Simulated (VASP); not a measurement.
Here is a VASP 6.6.1 calculation.

The input INCAR:

```
  ALGO = Normal
  EDIFF = 1E-6
  ENCUT = 520
  GGA = PE
  ISIF = 2
  ISMEAR = -1
  LASPH = True
  LCHARG = False
  LREAL = False
  LWAVE = False
  NBANDS = 15
  NELM = 100
  PREC = Accurate
  SIGMA = 0.03
```

KPOINTS

```
k-points
0
Gamma
  12 12 12
```

The input POSCAR:

```
PtS
1.0
    0.0000000000      2.7074224383      2.7074224383
    2.7074224383      0.0000000000      2.7074224383
    2.7074224383      2.7074224383      0.0000000000
Pt S
1 1
Direct
    0.0000000000      0.0000000000      0.0000000000
    0.2500000000      0.2500000000      0.2500000000
```

Potentials or basis: VASP PAW PBE potentials, release 64 (Pt, S).

Run with:

```console
$ cat potpaw_PBE.64/Pt/POTCAR potpaw_PBE.64/S/POTCAR > POTCAR
$ mpirun -np 1 vasp_std > vasp.out
```

What does it give for the pressure?

-0.1 GPa.

What does it give for the band gap on the k mesh?

None (metal or under the smearing width).

The run has no spin-orbit coupling, so splittings on Pt are missing.

The PBE single point behind this (2 atoms in its input) took 23 s on one MPI rank of Intel Xeon Platinum 8488C (Sapphire Rapids). The host was shared with other jobs, which can slow a run.
